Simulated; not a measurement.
The cell is La3InN4, ordered on the wurtzite lattice (Cm) with 8 atoms a cell (no longer in that coordination); cell and atoms were relaxed with r2SCAN. It is monoclinic, Cm (No. 8); conventional cell a = 13.317 Å, b = 3.989 Å, c = 7.141 Å, β = 122.2°, 20.06 Å³ an atom. In is surrounded by 4 N at 2.15–2.33 Å; La is surrounded by 5 N at 2.41–2.70 Å; N is surrounded by 1 In at 2.30 Å and 3 La at 2.41–2.42 Å; N is surrounded by 1 In at 2.15 Å and 3 La at 2.38–2.60 Å; La is surrounded by 4 N at 2.33–2.67 Å; La is surrounded by 4 N at 2.37–2.54 Å; N is surrounded by 4 La at 2.33–2.42 Å; N is surrounded by 2 In at 2.33 Å and 3 La at 2.54–2.70 Å.

```
In La N
1.0
     6.66077   -1.99452   -0.52204
     6.66077    1.99452   -0.52204
    -3.35687    0.00000    6.30326
In La N
1 3 4
Direct
  0.99503 0.99503 0.34606
  0.28619 0.28619 0.94463
  0.52655 0.52655 0.84053
  0.75088 0.75088 0.43086
  0.79113 0.79113 0.13839
  0.05550 0.05550 0.69238
  0.31948 0.31948 0.64360
  0.52523 0.52523 0.21354
```

4 runs of a PAW code on this cell differ in the functional (and in the settings that go with it). Levels are in eV from each run's valence top; v1 is the last filled band, c1 the first empty one.

Run A, mean stress -0.9 GPa (compression positive):

| point | v4 | v3 | v2 | v1 | c1 | c2 |
| --- | --- | --- | --- | --- | --- | --- |
| Γ | -0.91 | -0.81 | -0.39 | -0.36 | 2.36 | 4.77 |
| C | -0.86 | -0.56 | -0.31 | -0.08 | 4.03 | 4.41 |
| Y₂ | -1.07 | -0.60 | -0.55 | -0.44 | 3.09 | 4.40 |

Run B, mean stress 0.0 GPa (compression positive):

| point | v4 | v3 | v2 | v1 | c1 | c2 |
| --- | --- | --- | --- | --- | --- | --- |
| Γ | -0.91 | -0.80 | -0.44 | -0.42 | 1.01 | 3.14 |
| C | -0.81 | -0.52 | -0.32 | -0.12 | 2.58 | 2.92 |
| Y₂ | -1.05 | -0.62 | -0.55 | -0.41 | 1.64 | 2.83 |

Run C, mean stress +1.0 GPa (compression positive):

| point | v4 | v3 | v2 | v1 | c1 | c2 |
| --- | --- | --- | --- | --- | --- | --- |
| Γ | -0.90 | -0.79 | -0.44 | -0.41 | 0.74 | 2.81 |
| C | -0.79 | -0.50 | -0.34 | -0.12 | 2.30 | 2.62 |
| Y₂ | -1.06 | -0.61 | -0.53 | -0.41 | 1.38 | 2.52 |

Run D, mean stress -1.0 GPa (compression positive):

| point | v4 | v3 | v2 | v1 | c1 | c2 |
| --- | --- | --- | --- | --- | --- | --- |
| Γ | -0.90 | -0.81 | -0.39 | -0.37 | 1.68 | 4.05 |
| C | -0.85 | -0.56 | -0.30 | -0.09 | 3.32 | 3.69 |
| Y₂ | -1.06 | -0.60 | -0.54 | -0.44 | 2.39 | 3.68 |

Question: Match the runs to PBE, r2SCAN, HSE06, PBE0.

Answer: A is PBE0, B is r2SCAN, C is PBE, D is HSE06. In order of the gap: PBE 0.74, r2SCAN 1.01, HSE06 1.68, PBE0 2.36 eV. The stress vanishes for r2SCAN, which relaxed the cell.

These are computed values for a spin-unpolarised cell that may be hypothetical; none is a measurement.

Spin-orbit coupling is left out.

The stress of a hybrid is loosely converged in these runs.

Wall time of the runs with 8 atoms in the input: PBE band structure, 28 s; r2SCAN single point, 48 s; r2SCAN relaxation, 2.5 min; PBE relaxation, 2.5 min; HSE06 single point, 6.3 min; PBE0 single point, 6.3 min. They ran on 4 threads of Arm Neoverse V1. Launch command: `dft run input.yaml --threads 4 --pin off --max-ram 6451MiB --backend cpu --events-out ev --progress --plain --runs-dir out`. The times give a sense of scale, and aren't a controlled comparison. The hosts were shared, and the program was a development build.
